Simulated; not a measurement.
The calculation used DFT PBE, scalar-relativistic, plane waves, PAW. Settings: cutoff 420 eV, Γ-centred meshes spaced at most about 0.3 Å⁻¹, and about 0.25 Å⁻¹ or finer for metals (2π included), Gaussian smearing. No spin polarisation in the final relaxations.

All energies are static (0 K, no zero-point motion).

Two forms of SnGe₃ were relaxed alike.

A.

Space group Fm-3m (No. 225). a = 6.981 Å, b = 6.981 Å, c = 6.981 Å, α = 90.00°, β = 90.00°, γ = 90.00°
```json
{"atom": "Sn", "site": "4a", "symmetry": "m-3m", "x": "0.0000", "y": "0.0000", "z": "0.0000"}
{"atom": "Ge", "site": "4b", "symmetry": "m-3m", "x": "0.5000", "y": "0.0000", "z": "0.0000"}
{"atom": "Ge", "site": "8c", "symmetry": "-43m", "x": "0.2500", "y": "0.7500", "z": "0.7500"}
```

B.

Space group Pm-3m (No. 221). a = 4.427 Å, b = 4.427 Å, c = 4.427 Å, α = 90.00°, β = 90.00°, γ = 90.00°
```csv
atom,site,symmetry,x,y,z
Sn,1a,m-3m,0.0000,0.0000,0.0000
Ge,3c,4/mm.m,0.0000,0.5000,0.5000
```

Question: Which form is favoured at zero pressure, and by what margin per atom?

Answer: They are level within the accuracy (3 meV/atom apart, with B the lower in these runs). A has the BiF3 (D0_3) type, space group Fm-3m (No. 225), 21.3 Å³/atom and no gap on its mesh; B has the Cu3Au (L1_2) type, space group Pm-3m (No. 221), 21.7 Å³/atom and no gap. Counting Ge atoms around Sn (those within 1.25 times the shortest such distance or 1.15 times the sum of covalent radii, 1.27 where that leaves under three; a plus sign parts nearer from farther groups; the shortest distance is added where it exceeds 1.18 times the sum of covalent radii), A has Sn 8+6 and B has Sn 12 from 3.1 Å. Even the lower one lies +0.30 eV/atom against the reference forms of the elements (uncorrected), so neither is stable at this level. Both come from invented guesses.

For metals, differences of a few meV/atom aren't resolved. Cells relaxed within their symmetry can be saddle points.

Time and hardware: of two of the runs behind this (PBE cell relaxation; inputs of 4 atoms), the shorter needed 72 s of wall time and the longer 74 s, on one thread of Intel Xeon at 2.5 GHz (Skylake/Cascade Lake). Launch command: `dft run input.yaml --threads 1 --pin off --max-ram 2560MiB --backend cpu --events-out ev --progress --plain --runs-dir out`. The hosts were shared, so the times are rough. The program was a development build.
